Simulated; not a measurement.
A Sn vacancy and a Te vacancy, 9.43 Å apart on the ideal sites in rocksalt SnTe, 62 atoms, charge 0

All numbers come from an electronic-structure code (PAW, plane waves, no spin–orbit coupling) at the single k point (¼, ¼, ¼) without its symmetry partners. The atoms were relaxed with PBEsol in a fixed cell; other functionals are single points on those atoms unless said otherwise. The valence top and gap of the host come from the perfect supercell at Γ, which can miss a band edge that doesn't fold there, PBEsol gap 0.17 eV, r²SCAN gap 0.02 eV.

Cell: a = 12.569 Å, b = 12.569 Å, c = 12.569 Å, α = 90.00°, β = 90.00°, γ = 90.00°.

Nearest atoms after relaxation, from the placed atom (for vacancies from the middle of the vacant sites): Te at 1.53 Å, Sn at 1.70 Å, Sn at 3.31 Å, Sn at 3.31 Å, Te at 3.47 Å, Te at 3.51 Å, Sn at 3.54 Å, Sn at 3.58 Å.

Chemical potentials μ are those of reference phases of the elements at zero temperature by the same functional (the usual solids, diamond for C, grey Sn, and the molecules H2, N2, O2, F2, Cl2, Br2 and S8).

| functional | E(defect) − E(host) − Σ nμ + q·E_VBM (eV) | monopole (eV) | alignment (eV) | formation energy at E_F = VBM (eV) | moment (μB) | wall time, shared host |
| --- | --- | --- | --- | --- | --- | --- |
| PBEsol | 2.39 | 0.00 | 0.00 | 2.39 | 0 (no spin) | 34 s on NVIDIA H100 (relaxation) |
| r²SCAN | 1.80 | 0.00 | 0.00 | 1.80 | 0 (no spin) | 17 s on NVIDIA H100 |

r²SCAN one-electron levels near the gap (the ten most localised at most), from the host's valence top:

```
level (eV)  spin  filling  atoms sharing it  element of the atom with most weight
      0.17  both     0.00              24.5                                spread
      0.27  both     0.00              38.7                                spread
```

The runs had no spin polarisation though PBEsol leaves holes or close levels at the Fermi level; a state of higher spin may be lower.

All elements are taken at their own reference at once; growth conditions shift these energies, within the limits that competing phases set.

One k point and a cell of this size can leave errors of several tenths of an eV in such numbers.
